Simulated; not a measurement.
## La started on an Al site in wurtzite AlN, 96 atoms, charge −1

All numbers come from an electronic-structure code (PAW, plane waves, no spin–orbit coupling) at the single k point (¼, ¼, ¼) without its symmetry partners. The atoms were relaxed with PBEsol in a fixed cell; other functionals are single points on those atoms unless said otherwise. The valence top and gap of the host come from its small cell on a dense mesh, with the band extrema sought between the mesh points, lined up by the mean potential, PBEsol gap 4.09 eV, HSE06 (atoms relaxed with HSE06) gap 5.54 eV. The charge correction uses an assumed dielectric constant of 8.5.

Relaxed structure:

```yaml
crystal:
  lattice:
    - [9.34145, 0.00000, 0.00000]
    - [0.00000, 10.78657, 0.00000]
    - [0.00000, 0.00000, 9.96706]
  atoms:
    - { symbol: Al, position: [0.16581, 0.08270, 0.24924] }
    - { symbol: Al, position: [0.16534, 0.08367, 0.74762] }
    - { symbol: Al, position: [0.00105, 0.33472, 0.25101] }
    - { symbol: Al, position: [0.99884, 0.33322, 0.74780] }
    - { symbol: Al, position: [0.49972, 0.08235, 0.24866] }
    - { symbol: Al, position: [0.49979, 0.08405, 0.74638] }
    - { symbol: Al, position: [0.32937, 0.33009, 0.23927] }
    - { symbol: Al, position: [0.32822, 0.33230, 0.76016] }
    - { symbol: Al, position: [0.16440, 0.58439, 0.24706] }
    - { symbol: Al, position: [0.16665, 0.58281, 0.74687] }
    - { symbol: Al, position: [0.99949, 0.83288, 0.24761] }
    - { symbol: Al, position: [0.99963, 0.83255, 0.74838] }
    - { symbol: Al, position: [0.83446, 0.08339, 0.24931] }
    - { symbol: Al, position: [0.83381, 0.08285, 0.74779] }
    - { symbol: Al, position: [0.67251, 0.32993, 0.23863] }
    - { symbol: Al, position: [0.67025, 0.33116, 0.76036] }
    - { symbol: Al, position: [0.50000, 0.59047, 0.23829] }
    - { symbol: Al, position: [0.49803, 0.58882, 0.76174] }
    - { symbol: Al, position: [0.33159, 0.83387, 0.24977] }
    - { symbol: Al, position: [0.33262, 0.83504, 0.74800] }
    - { symbol: Al, position: [0.83319, 0.58390, 0.24833] }
    - { symbol: Al, position: [0.83188, 0.58280, 0.74575] }
    - { symbol: Al, position: [0.66775, 0.83501, 0.24862] }
    - { symbol: Al, position: [0.66572, 0.83432, 0.74749] }
    - { symbol: Al, position: [0.00125, 0.16830, 0.49736] }
    - { symbol: Al, position: [0.99972, 0.16741, 0.99884] }
    - { symbol: Al, position: [0.32843, 0.16122, 0.49602] }
    - { symbol: Al, position: [0.33212, 0.16297, 0.99875] }
    - { symbol: Al, position: [0.17121, 0.41816, 0.49837] }
    - { symbol: Al, position: [0.16314, 0.41776, 0.99894] }
    - { symbol: Al, position: [0.99824, 0.66583, 0.49714] }
    - { symbol: Al, position: [0.99888, 0.66649, 0.99675] }
    - { symbol: Al, position: [0.67306, 0.16134, 0.49597] }
    - { symbol: Al, position: [0.66731, 0.16272, 0.99876] }
    - { symbol: Al, position: [0.49977, 0.41696, 0.99163] }
    - { symbol: Al, position: [0.32982, 0.66976, 0.49700] }
    - { symbol: Al, position: [0.32923, 0.67013, 0.99903] }
    - { symbol: Al, position: [0.16292, 0.91567, 0.49898] }
    - { symbol: Al, position: [0.16520, 0.91706, 0.99828] }
    - { symbol: Al, position: [0.83857, 0.41414, 0.49632] }
    - { symbol: Al, position: [0.83636, 0.41798, 0.99927] }
    - { symbol: Al, position: [0.66841, 0.67571, 0.49553] }
    - { symbol: Al, position: [0.66965, 0.66988, 0.99895] }
    - { symbol: Al, position: [0.49911, 0.91666, 0.49729] }
    - { symbol: Al, position: [0.49952, 0.91676, 0.99835] }
    - { symbol: Al, position: [0.83715, 0.91705, 0.49918] }
    - { symbol: Al, position: [0.83390, 0.91697, 0.99787] }
    - { symbol: N, position: [0.00027, 0.16798, 0.18982] }
    - { symbol: N, position: [0.99928, 0.16678, 0.68856] }
    - { symbol: N, position: [0.33314, 0.16137, 0.18646] }
    - { symbol: N, position: [0.33266, 0.16819, 0.68895] }
    - { symbol: N, position: [0.16407, 0.41900, 0.18692] }
    - { symbol: N, position: [0.16604, 0.41577, 0.69173] }
    - { symbol: N, position: [0.99834, 0.66744, 0.18678] }
    - { symbol: N, position: [0.99916, 0.66637, 0.68813] }
    - { symbol: N, position: [0.66648, 0.16119, 0.18638] }
    - { symbol: N, position: [0.66703, 0.16760, 0.68892] }
    - { symbol: N, position: [0.50078, 0.41751, 0.19137] }
    - { symbol: N, position: [0.49962, 0.41758, 0.73870] }
    - { symbol: N, position: [0.32797, 0.66950, 0.18659] }
    - { symbol: N, position: [0.33363, 0.66809, 0.69074] }
    - { symbol: N, position: [0.16514, 0.91681, 0.18853] }
    - { symbol: N, position: [0.16510, 0.91687, 0.68963] }
    - { symbol: N, position: [0.83747, 0.41928, 0.18698] }
    - { symbol: N, position: [0.83087, 0.41581, 0.68878] }
    - { symbol: N, position: [0.67150, 0.67029, 0.18644] }
    - { symbol: N, position: [0.66364, 0.66655, 0.68825] }
    - { symbol: N, position: [0.49943, 0.91548, 0.18945] }
    - { symbol: N, position: [0.49937, 0.91737, 0.68812] }
    - { symbol: N, position: [0.83432, 0.91749, 0.18807] }
    - { symbol: N, position: [0.83352, 0.91606, 0.68968] }
    - { symbol: N, position: [0.16262, 0.07882, 0.43950] }
    - { symbol: N, position: [0.16476, 0.08279, 0.93804] }
    - { symbol: N, position: [0.00470, 0.33515, 0.44127] }
    - { symbol: N, position: [0.99927, 0.33287, 0.93810] }
    - { symbol: N, position: [0.50056, 0.08331, 0.43987] }
    - { symbol: N, position: [0.49972, 0.08285, 0.93688] }
    - { symbol: N, position: [0.31029, 0.31608, 0.42329] }
    - { symbol: N, position: [0.32788, 0.33026, 0.94946] }
    - { symbol: N, position: [0.16309, 0.58557, 0.43658] }
    - { symbol: N, position: [0.16580, 0.58391, 0.93754] }
    - { symbol: N, position: [0.99915, 0.83116, 0.43853] }
    - { symbol: N, position: [0.99955, 0.83292, 0.93853] }
    - { symbol: N, position: [0.83916, 0.07954, 0.43941] }
    - { symbol: N, position: [0.83471, 0.08268, 0.93809] }
    - { symbol: N, position: [0.69748, 0.31568, 0.42186] }
    - { symbol: N, position: [0.67181, 0.33020, 0.94948] }
    - { symbol: N, position: [0.50104, 0.61819, 0.42187] }
    - { symbol: N, position: [0.49947, 0.58991, 0.95034] }
    - { symbol: N, position: [0.32928, 0.83779, 0.44028] }
    - { symbol: N, position: [0.33219, 0.83585, 0.93852] }
    - { symbol: N, position: [0.83069, 0.58309, 0.43999] }
    - { symbol: N, position: [0.83242, 0.58355, 0.93614] }
    - { symbol: N, position: [0.67044, 0.84087, 0.43915] }
    - { symbol: N, position: [0.66686, 0.83532, 0.93785] }
    - { symbol: La, position: [0.50328, 0.42210, 0.50358] }
```

Chemical potentials μ are those of reference phases of the elements at zero temperature by the same functional (the usual solids, diamond for C, grey Sn, and the molecules H2, N2, O2, F2, Cl2, Br2 and S8).

```tsv
functional	E(defect) − E(host) − Σ nμ + q·E_VBM (eV)	monopole (eV)	alignment (eV)	formation energy at E_F = VBM (eV)	moment (μB)	wall time, shared host
PBEsol	7.87	0.24	-0.24	7.87	1.0	9.2 s on NVIDIA GB200 (relaxation)
HSE06 (atoms relaxed with HSE06)	9.13	0.24	-0.24	9.13	1.0	54 s on NVIDIA GB200 (relaxation)
```

HSE06 (atoms relaxed with HSE06) one-electron levels near the gap (the ten most localised at most), from the host's valence top, not corrected for the charge's images:

| level (eV) | spin | filling | atoms sharing it | element of the atom with most weight |
| --- | --- | --- | --- | --- |
| -0.25 | down | 1.00 | 50.8 | spread |
| 0.13 | up | 1.00 | 11.5 | N |
| 0.17 | down | 1.00 | 12.5 | N |
| 0.28 | up | 1.00 | 9.9 | N |
| 0.31 | down | 1.00 | 9.2 | N |
| 0.44 | up | 1.00 | 7.6 | N |
| 0.46 | down | 1.00 | 6.8 | N |
| 0.60 | up | 1.00 | 7.7 | N |
| 0.65 | down | 1.00 | 7.3 | N |
| 4.85 | up | 1.00 | 9.3 | La |

The charge may sit partly in a band of the host, at the cell's one k point and not at the band edge; then the formation energy is too high and the charge correction doesn't apply as it stands.

All elements are taken at their own reference at once; growth conditions shift these energies, within the limits that competing phases set.

One k point and a cell of this size can leave errors of several tenths of an eV in such numbers.
